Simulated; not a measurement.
The calculation used DFT PBE, scalar-relativistic, plane waves, PAW. Cutoff 420 eV, Γ-centred meshes of about 0.25 Å⁻¹ or finer for metals and 0.3 Å⁻¹ for insulators (2π included), Gaussian smearing. No spin polarisation.

Temperature and zero-point effects are left out.

Compare these two cells of Sn2GeO2, each relaxed at this level.

A. Space group P-3m1 (No. 164), trigonal, a = 3.873 Å, c = 6.734 Å. Around Sn lie 1 O at 2.15 Å, 3 O at 2.34 Å and 3 Ge at 2.97 Å; around Ge lie 6 Sn at 2.97 Å; around O lie 1 Sn at 2.15 Å, 3 Sn at 2.34 Å and 3 O at 2.67 Å.

B. Space group C2 (No. 5), monoclinic, a = 6.231 Å, b = 7.656 Å, c = 5.739 Å, β = 122.2°. Sn on its first site is surrounded by 2 O at 2.26 Å; around Sn on its second site lie 2 O at 2.19 Å; Ge is surrounded by 2 O at 1.90 Å; around O lie 1 Ge at 1.90 Å and 2 Sn at 2.19–2.26 Å.

Task: Which would you expect to be lower, and how large is the difference?

Result: B is lower, by 30 meV/atom. A has space group P-3m1 (No. 164), 17.5 Å³/atom and no gap on its mesh; B has space group C2 (No. 5), 23.2 Å³/atom and no gap. The shortest distance is 2.15 Å (Sn–O) in A and 1.90 Å (Ge–O) in B. The lower one is the more open, so pressure narrows the difference. Both come from trial cells of a structure search, whose lowest cell (I4/mmm, 17.6 Å³/atom) lies 55 meV/atom below the lower of the two.

For metals, differences of a few meV/atom aren't resolved. The zero gap of C2 may come from the functional, which often closes small gaps. Cells relaxed within their symmetry can be saddle points. Some structure types and database cells were kept out of the candidates from the start, so a known form may be missing.

Cost: 3 of the runs behind this (PBE cell relaxation; inputs of 5 atoms) took 2.9 to 5.2 min of wall time each, on one thread of Intel Xeon at 2.7 GHz. Launch command: `dft run input.yaml --threads 1 --pin off --max-ram 2560MiB --backend cpu --events-out ev --progress --plain --runs-dir out`. The hosts were shared, and the program was a development build.
